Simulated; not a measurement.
**ZnSe: a single-point run**

The task is a single-point run on ZnSe. The structure is shown as the input types it. The cell is built on a prototype (rocksalt) and needn't be the phase found in nature.

Program: an electronic-structure code. Level of theory: density functional or hybrid calculation with the settings of its input, plane waves (as first typed). These are calculated values, not measurements.

7 further runs of the same task are left out: 2 for a known fault of the program, 5 that didn't finish.

### 1 The system as given

It takes space group Fm-3m (No. 225, cubic). Conventional cell: a = 5.318 Å, b = 5.318 Å, c = 5.318 Å, α = 90.00°, β = 90.00°, γ = 90.00°. Zn (site symmetry m-3m) is surrounded by 6 Se at 2.66 Å. Se (site symmetry m-3m) has 6 Zn at 2.66 Å as nearest neighbours.

Coordinates:

```
Zn Se
1.0
     0.00000    2.65876    2.65876
     2.65876    0.00000    2.65876
     2.65876    2.65876    0.00000
Zn Se
1 1
Direct
  0.00000 0.00000 0.00000
  0.50000 0.50000 0.50000
```

### 2 Running it

input.yaml reads:

```yaml
crystal:
  lattice:
    - [0.0, 2.6587577905, 2.6587577905]
    - [2.6587577905, 0.0, 2.6587577905]
    - [2.6587577905, 2.6587577905, 0.0]
  atoms:
    - { symbol: Zn, position: [0.0, 0.0, 0.0] }
    - { symbol: Se, position: [0.5, 0.5, 0.5] }
kpoints:
  mp_grid: { grid: [4, 4, 4] }
hamiltonian:
  xc: hse06
scf:
  occupations: { method: fermi_dirac, width: 0.02 }
  n_extra_bands: 4
  convergence: { dr2_threshold: 0.01 }
  max_iter: 88
output:
  forces: true
  stress: true
  eigenvalues: true
```

Launch:

```bash
> dft run input.yaml --threads 4 --pin off --max-ram 3686MiB --backend cpu --events-out ev --progress --plain --runs-dir out
```

What happens when this is run?

This run ends as converged, with warnings (filled band counts differ across k points, force scf threshold loose, stress exchange threshold loose). Its log warns: «scf.convergence.dr2_threshold = 1e-2 eV is looser than this run's default, which is 1e-7 eV or tighter. The error in the forces grows as the threshold's square root ...»

The threshold asked is loose, but the program put off the close and ended at dr2 = 7.7e-9, so little accuracy was lost here.

To check: delete scf.convergence.dr2_threshold (the default then holds).

Cost: two timed runs behind this (inputs of 2 atoms) needed 4.3 s of wall time each, on 4 threads (processor not recorded). For example: HSE06 single point, 4.3 s. The program was a development build.
